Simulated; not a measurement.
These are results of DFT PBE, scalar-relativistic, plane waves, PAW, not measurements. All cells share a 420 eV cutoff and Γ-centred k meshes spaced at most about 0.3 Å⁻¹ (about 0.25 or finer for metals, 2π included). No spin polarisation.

All energies are static (0 K, no zero-point motion).

Problem. Order these relaxed structures of Ta₄Br by energy, lowest first, with the energy over the lowest of them.
A.

```xyz
5
Lattice="-2.4114 2.7129 4.2011 2.4114 -2.7129 4.2011 2.4114 2.7129 -4.2011" Properties=species:S:1:pos:R:3 pbc="T T T"
Ta    0.0000    1.3442    2.8213
Ta    2.4114    1.3687   -1.3797
Ta    0.0000    1.3442    5.5808
Ta    2.4114    1.3687    1.3797
Br    0.0000    0.0000    0.0000
```

B.

```xyz
5
Lattice="-2.9610 2.9610 2.9610 2.9610 -2.9610 2.9610 2.9610 2.9610 -2.9610" Properties=species:S:1:pos:R:3 pbc="T T T"
Ta    1.4805    1.4805   -1.4805
Ta   -1.4805    1.4805    1.4805
Ta    1.4805    1.4805    1.4805
Ta    1.4805   -1.4805    1.4805
Br    0.0000    0.0000    0.0000
```

Solution. A (0 meV/atom), B (232 meV/atom). Forms: A Immm; B Im-3m. Counting Ta atoms around Br (those within 1.25 times the shortest such distance or 1.15 times the sum of covalent radii): A has Br 12; B has Br 8. Both come from invented guesses. The lowest form computed isn't among them: it has space group I4/m (No. 87), 18.5 Å³/atom and lies 0.69 eV/atom below the best shown. Even the lowest of the cells shown lies +1.24 eV/atom against the elements.

These runs have no spin–orbit coupling, which can matter for Ta. A magnetic state wasn't ruled out in cells without spin, among them Immm, Im-3m. Cells relaxed within their symmetry can be saddle points. Some candidate types were left out of the draw beforehand, so a known form may be missing.
